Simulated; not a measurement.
SnF2 as a 2H monolayer was relaxed with 5 functionals, cell and atoms free, the symmetry of the start kept (meshes: PBE 12×12×1, r2SCAN 12×12×1, PBEsol 12×12×1, LDA 12×12×1, HSE06 6×6×1). Computed, not measured; no magnetism was allowed, and whether the structure is a known phase isn't checked.

The LDA result:
```cif
data_structure
_symmetry_space_group_name_H-M 'P 1'
_symmetry_Int_Tables_number 1
_cell_length_a 3.5329
_cell_length_b 3.5329
_cell_length_c 28.5186
_cell_angle_alpha 90.000
_cell_angle_beta 90.000
_cell_angle_gamma 120.000
_cell_volume 308.26
loop_
_atom_site_label
_atom_site_type_symbol
_atom_site_fract_x
_atom_site_fract_y
_atom_site_fract_z
_atom_site_occupancy
Sn1 Sn 0.33333 0.66667 0.31558 1
F1 F 0.66667 0.33333 0.35919 1
F2 F 0.66667 0.33333 0.27198 1
```
Periodic in the plane only; c spans the vacuum.

The sheet's in-plane cell has a = 3.533 Å, b = 3.533 Å (γ = 120.0°), and its outermost atoms lie 2.49 Å apart along the normal. Sn is surrounded by 6 F at 2.39 Å; F is surrounded by 3 Sn at 2.39 Å and 1 F at 2.49 Å.

Task: What lattice does r2SCAN give?

Result: a = 3.599 Å; the area differs by +3.8 % from LDA's. Around Sn lie 6 F at 2.43 Å; around F lie 3 Sn at 2.43 Å and 1 F at 2.51 Å.

Task: How does the cell change with PBEsol?

Result: a = 3.576 Å; the area differs by +2.5 % from LDA's. Sn has 6 F at 2.42 Å; F has 3 Sn at 2.42 Å and 1 F at 2.53 Å.

Task: Held at the r2SCAN cell, what mean stress do LDA and PBE find, and does its sign point to their own minimum?

Result: Yes. LDA -1.70 N/m, and its relaxed area is -3.6 % from r2SCAN's; PBE +1.21 N/m, and its relaxed area is +2.5 % from r2SCAN's. Compression counts positive, so a positive stress asks for a larger cell.

Cost: 7 timed runs behind this (inputs of 3 atoms) took 5.2 s to 3 min of wall time each (median 17 s), on 2 threads of AMD EPYC 7R13 (Zen 3), plus one NVIDIA H100 GPU for 5 of the runs. Among them: LDA single point, 5.2 s on 2 threads; LDA relaxation, 12 s on one NVIDIA H100 GPU, with 2 threads; r2SCAN relaxation, 40 s on one NVIDIA H100 GPU, with 2 threads; HSE06 relaxation, 3 min on one NVIDIA H100 GPU, with 2 threads. The times give a sense of scale, and aren't a controlled comparison. The hosts were shared, and the program was a development build.
